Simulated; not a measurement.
Input

```yaml
crystal:
  lattice:
    - [3.388346364, 0.0, 0.0]
    - [0.0, 3.388346364, 0.0]
    - [0.0, 0.0, 3.388346364]
  atoms:
    - { symbol: Na, position: [0.0, 0.0, 0.0] }
hamiltonian:
  xc: pbesol
  pseudopotentials:
    kind: paw
    paw:
      Na: "pseudopotentials/Na.paw"
basis:
  ecutwfc: 420
  fft_grid_basis: typed
kpoints:
  mp_grid: { grid: [15, 15, 15], shift: [0, 0, 0] }
magnetization:
  spin_polarized: false
scf:
  occupations: { method: fermi_dirac, width: 0.1 }
output:
  write_density: true
  write_potential: true
  elf: true
  volumetric_format: npy
```

Terminal output

```
Warning: the record states the generating functional pbe (its physics header spells it `PBE`), which answers neither for hamiltonian.xc's functional nor for the pbesol family's — results may be inconsistent (PPs are generated against a specific XC)
Engine: dft, aarch64-unknown-linux-gnu
Pseudopotentials: kind: paw
Pseudopotential: Na, paw, valence charge 9, recommended cutoff 420 eV (normal) 
Functional definition: PBEsol
  exchange = pbesol_x
  correlation = pbesol_c
Crystal: 1 atoms, lattice volume = 38.901 Å³
Basis set: ecut = 420 eV, 751 PW (Γ)
Bands: 9, of which v1, the nominal top of the filled ones, is band 5 counted from 1 (4 counted from 0)
Symmetry: 48 space group operations
Space group: Pm-3m (ITA 221), of the structure as read, at distance tolerance 3.4e-5 Å
k-points: 120 of 3375
Non-local potential: Na, projectors of the file, l = 0: 3, l = 1: 2, l = 2: 1
PAW form: soft (Blöchl's): semilocal exchange-correlation on the pseudo side does not see the compensation charge
PAW frozen core: Na, regenerated for the run's functional, and the local potential with it (the file was generated under x = pbe(κ = 0.804, μ = 0.2195149727645171), c = pbe(β = 0.06672455060314922))
PAW one-centre angular grid: Na, 110 points (default); XC on 64 Gauss nodes
Initial density: superposition of atomic densities (neutral atoms: chi_scale 0, normalization atom), corrected by the library's trained network
Initial wavefunctions: pseudopotential atomic-orbital guess
Functional: x = pbesol(κ = 0.804, μ = 0.12345679012345678), c = pbesol(β = 0.046)
SCF iter   1: F=—  HF=-1475.756780 eV  |F-HF|=—  |Δ(HF+E_count)|=         —  Δρ=1.83e-3  dr2=8.73e-4  ethr=1.77e-3  ⟨swp⟩=5.2  Hψ=6956  notcnv=0
SCF iter   2: F=—  HF=-1475.756119 eV  |F-HF|=—  |Δ(HF+E_count)|=   6.61e-4  Δρ=6.74e-4  dr2=2.26e-4  ethr=9.70e-6  ⟨swp⟩=2.1  Hψ=2372  notcnv=0
SCF iter   3: F=—  HF=-1475.756065 eV  |F-HF|=—  |Δ(HF+E_count)|=   5.36e-5  Δρ=1.77e-4  dr2=1.61e-5  ethr=2.51e-6  ⟨swp⟩=2.0  Hψ=1432  notcnv=0  defer=1
SCF iter   4: F=—  HF=-1475.756062 eV  |F-HF|=—  |Δ(HF+E_count)|=   3.64e-6  Δρ=7.89e-5  dr2=9.40e-7  ethr=1.78e-7  ⟨swp⟩=2.0  Hψ=1552  notcnv=0  defer=1
iter 5 did not close the SCF: its close was put off for the readings that it lacked (scf_convergence_deferred on its scf_iter line)
SCF iter   5: F=-1475.756061 eV  HF=-1475.756061 eV  |F-HF|=3.28e-8  |Δ(HF+E_count)|=   7.83e-7  Δρ=1.25e-5  dr2=2.30e-8  ethr=1.04e-8  ⟨swp⟩=2.0  Hψ=1552  notcnv=0  defer=1
SCF iter   6: F=-1475.756061 eV  HF=-1475.756061 eV  |F-HF|=2.77e-10  |Δ(HF+E_count)|=   1.83e-8  Δρ=1.13e-6  dr2=1.83e-10  ethr=2.56e-10  ⟨swp⟩=1.2  Hψ=3212  notcnv=0
SCF 1 converged in 6 iterations: F = -1475.756061 eV  dr2 = 1.83e-10
SCF converged after 6 iterations
Free energy (F): -1475.756061 eV
Harris-Foulkes:  -1475.756061 eV  (|F-HF|=2.77e-10)
Internal energy: -1475.739600 eV  (E = F + TS)
E sigma→0 (E₀):  -1475.747830 eV
Entropy (-TS):   -0.016461 eV (-16.461 meV/atom)
Fermi energy:    1.524478 eV
--- Per-component energies (eV) ---
  E_band       = -243.439110
  E_kinetic    = 120.111876
  E_local      = -1473.031359  (includes V_loc(G=0)·N_el)
  E_nonlocal   = 115.869774
  E_hartree    = 540.631521
  E_xc         = -37.574356
  E_vxc        = -48.565251  (∫ρ·V_xc dr)
  E_paw        = -253.459925  (= ΣΔE_a)
  E_vpaw       = -39.087524  (= ΣTr[D̂ρ^β])
  E_aug_tail   = -0.000028  (compensation charges beyond the density's cutoff)
  E_ewald      = -488.341797
  E_core_change = 0.054694  (= ΣΔE_core)
  E_smearing   = -0.016461  (= −TS)
  E_closure    = 0.000000  (closes the sum)
  Σ components = -1475.756061   (vs F -1475.756061, Δ=0.00e0)
--- Band table (eV; the first three rows and the last of 120) ---
  k-point 0: bands = ["-51.4063", "-23.4669", "-23.4669", "-23.4669", "-1.6479", "9.8126", "9.8126", "11.1526", "11.1526"]
  k-point 1: bands = ["-51.4062", "-23.4691", "-23.4667", "-23.4667", "-1.5878", "9.0122", "9.8674", "11.2008", "11.2008"]
  k-point 2: bands = ["-51.4059", "-23.4753", "-23.4662", "-23.4662", "-1.4081", "7.7484", "10.0313", "11.3454", "11.3454"]
  k-point 119: bands = ["-51.3991", "-23.5048", "-23.5048", "-23.5048", "6.5200", "7.1138", "7.1138", "7.9213", "7.9213"]
```

The run behind this took 1.9 s (wall time) on 2 threads of Arm Neoverse V1. The host was shared, and the program was a development build.
